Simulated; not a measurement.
All numbers below come from DFT PBE, scalar-relativistic, plane waves, PAW. All cells share a 420 eV cutoff and Γ-centred k meshes spaced at most about 0.3 Å⁻¹ (about 0.25 or finer for metals, 2π included). No spin polarisation.

Each guess is relaxed in cell and atoms at zero pressure, on a coarse mesh first where it starts far from rest and then on a converged one. The steps can't lower the symmetry of the start, but it can rise. Energies are static (0 K, no zero-point motion).

Two unrelaxed guesses for Mg₂ZnS₃:

A.

```xyz
6
Lattice="4.0210 0.0000 0.0000 0.0000 4.0210 0.0000 0.0000 0.0000 8.7808" Properties=species:S:1:pos:R:3 pbc="T T T"
Mg    0.0000    0.0000    6.1418
Mg    0.0000    0.0000    2.6391
Zn    2.0105    2.0105    4.3904
S     0.0000    0.0000    0.0000
S     2.0105    2.0105    2.7884
S     2.0105    2.0105    5.9924
```

B.

```xyz
6
Lattice="4.1635 0.0000 0.0000 -2.0818 3.6057 0.0000 0.0000 0.0000 8.4477" Properties=species:S:1:pos:R:3 pbc="T T T"
Mg    0.0000    0.0000    4.1237
Mg    0.0000    0.0000    0.6061
Zn    0.0000    0.0000    6.9439
S     2.4318    0.0000    7.5482
S    -1.2159    2.1060    7.5482
S     0.8659    1.4998    7.5482
```

**Question.** Which guess leads to the lower structure, and by how much?

**Answer.** A ends lower, by 0.89 eV/atom. A: P4/mmm at 23.7 Å³/atom → P4/mmm at 22.5 Å³/atom; B: P31m at 21.1 Å³/atom → P31m at 31.4 Å³/atom. Counting S atoms around Mg and Zn (those within 1.25 times the shortest such distance or 1.15 times the sum of covalent radii; a plus sign parts nearer from farther groups; the shortest distance is added where it is long for a bond; a slash parts the counts of unlike sites), the end of A has Mg 1+4, Zn 2 and the end of B has Mg 3/12 from 4.7 Å, Zn 3. End of A. Conventional cell: a = 3.572 Å, c = 10.565 Å. Mg is surrounded by 1 S at 2.30 Å and 4 S at 2.65 Å; around Zn lie 2 S at 2.20 Å; S on a site of symmetry 4/mmm is surrounded by 2 Mg at 2.30 Å; 1 more site not described. End of B. Conventional cell: a = 5.015 Å, c = 8.657 Å. Mg on its first site is surrounded by 1 Zn at 2.64 Å and 1 Mg at 2.98 Å; Zn has 3 S at 2.57 Å, 1 Mg at 2.64 Å, 1 Mg at 3.03 Å and 3 S at 3.32 Å; S has 1 Mg at 2.56 Å, 1 Zn at 2.57 Å, 4 S at 2.62 Å, 1 Mg at 3.31 Å and 1 Zn at 3.32 Å; 1 more site not described.

Ends held by symmetry can be saddle points. Neither end is the lowest form computed: that has space group P-4m2 (No. 115) and lies 265 meV/atom below the better end. Some structure types and database cells were kept out of the candidates from the start, so a known form may be missing.
